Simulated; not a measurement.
Elements on the sites of an ideal diamond lattice, at a guessed lattice constant:

```
C Ge Sn
1.0
     2.67918    2.67918    5.35836
    -2.67918   -2.67918    5.35836
     8.03755   -5.35836    2.67918
C Ge Sn
6 9 5
Direct
  0.20000 0.00000 0.60000
  0.60000 0.00000 0.80000
  0.80000 0.00000 0.40000
  0.57500 0.87500 0.60000
  0.97500 0.87500 0.80000
  0.07500 0.37500 0.60000
  0.10000 0.50000 0.80000
  0.40000 0.00000 0.20000
  0.30000 0.50000 0.40000
  0.50000 0.50000 0.00000
  0.90000 0.50000 0.20000
  0.47500 0.37500 0.80000
  0.77500 0.87500 0.20000
  0.87500 0.37500 0.00000
  0.27500 0.37500 0.20000
  0.00000 0.00000 0.00000
  0.70000 0.50000 0.60000
  0.37500 0.87500 0.00000
  0.67500 0.37500 0.40000
  0.17500 0.87500 0.40000
```

Cell and atoms were relaxed without symmetry on coarser meshes and computed once more. Level of theory: DFT PBE, scalar-relativistic, plane waves, PAW.

Cutoff 420 eV; k points 5×6×4 on the computed 20-atom cell (Γ-centred); Gaussian smearing, width 0.10 eV; no spin polarisation.

The relaxation ran on 2×2×2 (shifted) and then 3×4×2 k points with a smearing of 0.1 eV, from sites shaken by 0.02 Å.

Q: What does the relaxation give?

A: A volume of 20.54 Å³/atom and no gap on the mesh. It lies 0.59 eV/atom above the elements' standard states (static lattices, no corrections for gases). The atoms leave their sites by 0.55 Å (root mean square) and 0.90 Å at most, and the cell stretches by up to 9.8 % at fixed volume, so the lattice hasn't survived.

```xyz
20
Lattice="3.1187 3.1870 5.6887 -2.5562 -2.6072 5.1032 8.1607 -5.1550 2.8352" Properties=species:S:1:pos:R:3 pbc="T T T"
C     5.3480   -3.2659    2.6203
C     7.6123   -1.9590    5.2993
C     3.6256   -2.4146   10.6913
C     4.6886   -3.2805   10.1619
C     3.9738   -6.0501    7.1055
C     4.4869   -3.8081    3.6794
Ge    5.0591   -4.9961    5.5957
Ge    0.5380   -2.2146    7.9290
Ge    3.3708   -2.7187    4.9662
Ge    8.4606   -4.6298    8.0331
Ge    3.2123    0.6466    8.2317
Ge    6.8701   -3.3877    6.5489
Ge    2.2551   -1.1885    9.5938
Ge    9.5170   -3.3895    9.9302
Ge    1.6294   -1.2166    4.0157
Sn    7.9849   -5.0496    2.7925
Sn    6.0152   -2.1259    8.7205
Sn    6.7179   -5.8022    9.5928
Sn    4.5546   -0.9243    6.6210
Sn    1.6506   -4.2500    6.4604
```

Cost: 2 runs of about 16 core-minutes in all (earlier runs that led there not counted), on Intel Xeon Platinum 8259CL (Skylake/Cascade Lake) (shared hosts).